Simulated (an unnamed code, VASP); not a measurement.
**One calculation of PtS2, two programs**

INCAR

```
ALGO = Normal ; DIPOL = 0.5 0.5 0.500
EDIFF = 1E-6 ; ENCUT = 520
GGA = PE ; IDIPOL = 3
ISIF = 2 ; ISMEAR = 0
IVDW = 12 ; LASPH = T
LCHARG = T ; LDIPOL = T
LELF = T ; LREAL = F
LVACPOTAV = T ; LVHAR = T
LWAVE = F ; NBANDS = 18
NELM = 80 ; PREC = Accurate
SIGMA = 0.02
```

The input KPOINTS:

```
k-points
0
Gamma
  9 9 1
```

Contents of POSCAR:

```
PtS2
1.0
    3.4000000000      0.0000000000      0.0000000000
   -1.7000000000      2.9444863729      0.0000000000
    0.0000000000      0.0000000000     32.0000000000
Pt S
1 2
Direct
    0.0000000000      0.0000000000      0.5000000000
    0.3333333333      0.6666666667      0.5367968750
    0.6666666667      0.3333333333      0.4632031250
```

Input for the unnamed code:

```yaml
crystal:
  lattice:
    - [3.4, 0.0, 0.0]
    - [-1.7, 2.9444863729, 0.0]
    - [0.0, 0.0, 32.0]
  atoms:
    - { symbol: Pt, position: [0.0, 0.0, 0.5] }
    - { symbol: S, position: [0.3333333333, 0.6666666667, 0.536796875] }
    - { symbol: S, position: [0.6666666667, 0.3333333333, 0.463203125] }
  periodic: [true, true, false]
basis:
  ecutwfc: 420
kpoints:
  mp_grid: { grid: [9, 9, 1] }
hamiltonian:
  xc: pbe
  dispersion: d3bj
scf:
  occupations: { method: gaussian, width: 0.02 }
output:
  forces: true
  stress: true
  eigenvalues: true
```

Alike in both runs: task single point; functional PBE; dispersion D3(BJ); k mesh 9 × 9 × 1; occupations gaussian, width 0.02 eV; no spin polarisation.

|  | VASP | unnamed code |
| --- | --- | --- |
| version | VASP 6.6.1 | unnamed code |
| potentials or method | VASP PAW PBE potentials, release 64 (Pt, S) | scalar-relativistic, plane waves, PAW |
| plane-wave cutoff (eV) | 520 | 420 |
| valence electrons in the cell | 22 | 30 |

|  | VASP | unnamed code | unnamed code less VASP |
| --- | --- | --- | --- |
| gap on the k mesh at the Fermi level (eV) | 2.07 | 2.07 | -0.008 |
| least direct gap on the mesh (eV) | 2.17 | 2.16 | -0.006 |
| rms of the force components (eV/Å) | 1.083 | 1.109 | +0.0254 |

Atom by atom the forces differ by 0.025 eV/Å (rms over components). The two sets of potentials don't hold the same shells in valence.

Caveats: spin-orbit coupling is left out, which moves the levels of the heavy elements. A hybrid or GW would open this gap; PBE tends to underestimate it.

Run times:

- unnamed code: 3 s of wall time on 1 thread of an Intel Xeon 6975P-C (Granite Rapids), started by `dft run input.yaml --threads 1 --pin off --max-ram 3072MiB --backend cpu --events-out ev --progress --plain --runs-dir out`.

Each run was timed once on a host shared with other jobs, which can slow it. A run may also have computed things that aren't shown. The unnamed code was a development build.
